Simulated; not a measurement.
Elements on the sites of an ideal fcc lattice, at a guessed lattice constant:

```yaml
crystal:
  lattice:
    - [-3.79371, 3.79371, -3.79371]
    - [3.79371, 3.79371, 3.79371]
    - [3.79371, -3.79371, -3.79371]
  atoms:
    - { symbol: Cu, position: [0.50000, 0.00000, 0.50000] }
    - { symbol: Cu, position: [0.75000, 0.50000, 0.75000] }
    - { symbol: Cu, position: [0.50000, 0.75000, 0.75000] }
    - { symbol: Cu, position: [0.00000, 0.50000, 0.50000] }
    - { symbol: Cu, position: [0.75000, 0.00000, 0.25000] }
    - { symbol: Cu, position: [0.50000, 0.25000, 0.25000] }
    - { symbol: Cu, position: [0.00000, 0.00000, 0.00000] }
    - { symbol: Cu, position: [0.50000, 0.50000, 0.00000] }
    - { symbol: Pd, position: [0.25000, 0.00000, 0.75000] }
    - { symbol: Pd, position: [0.00000, 0.25000, 0.75000] }
    - { symbol: Pd, position: [0.25000, 0.25000, 0.50000] }
    - { symbol: Pd, position: [0.75000, 0.75000, 0.50000] }
    - { symbol: Pd, position: [0.25000, 0.50000, 0.25000] }
    - { symbol: Pd, position: [0.00000, 0.75000, 0.25000] }
    - { symbol: Pd, position: [0.75000, 0.25000, 0.00000] }
    - { symbol: Pd, position: [0.25000, 0.75000, 0.00000] }
```

Cell and atoms were relaxed without symmetry on coarser meshes and computed once more. These are results of an electronic-structure code, DFT PBE, scalar-relativistic, plane waves, PAW, not measurements.

Plane waves to 420 eV, a k mesh through Γ of 5×6×6 on the computed 16-atom cell and Gaussian smearing (0.10 eV); no spin polarisation.

The relaxation ran on 3×3×3 k points with a smearing of 0.1 eV, from sites shaken by 0.02 Å.

What does the relaxation give?

A volume of 13.80 Å³/atom and no gap on the mesh. It lies 0.08 eV/atom below the elements' standard states (static lattices, no corrections for gases). The atoms leave their sites by 0.05 Å (root mean square) and 0.09 Å at most, and the cell stretches by up to 2.3 % at fixed volume.

```yaml
crystal:
  lattice:
    - [-3.74865, 3.89404, -3.78041]
    - [3.74860, 3.89408, 3.78049]
    - [3.74868, -3.89412, -3.78052]
  atoms:
    - { symbol: Cu, position: [0.49811, 0.00072, 0.49942] }
    - { symbol: Cu, position: [0.74595, 0.50088, 0.74708] }
    - { symbol: Cu, position: [0.50642, 0.75088, 0.75755] }
    - { symbol: Cu, position: [0.99842, 0.50102, 0.49943] }
    - { symbol: Cu, position: [0.74594, 0.00089, 0.24709] }
    - { symbol: Cu, position: [0.50640, 0.25087, 0.25757] }
    - { symbol: Cu, position: [0.99840, 0.00100, 0.99941] }
    - { symbol: Cu, position: [0.49814, 0.50073, 0.99941] }
    - { symbol: Pd, position: [0.25082, 0.00087, 0.75199] }
    - { symbol: Pd, position: [0.98658, 0.25086, 0.73776] }
    - { symbol: Pd, position: [0.25917, 0.25848, 0.50274] }
    - { symbol: Pd, position: [0.74398, 0.74326, 0.50270] }
    - { symbol: Pd, position: [0.25082, 0.50088, 0.25198] }
    - { symbol: Pd, position: [0.98661, 0.75088, 0.23776] }
    - { symbol: Pd, position: [0.74397, 0.24327, 0.00273] }
    - { symbol: Pd, position: [0.25918, 0.75846, 0.00272] }
```

The final mesh leaves forces up to 0.04 eV/Å and stresses up to 0.5 GPa: the relaxation ran on a coarser mesh, so the cell's shape, its bonds and its energy belong partly to that mesh.

Cost: 2 runs of about 13 core-minutes in all (earlier runs that led there not counted), on Intel Xeon Platinum 8488C (Sapphire Rapids) (shared hosts).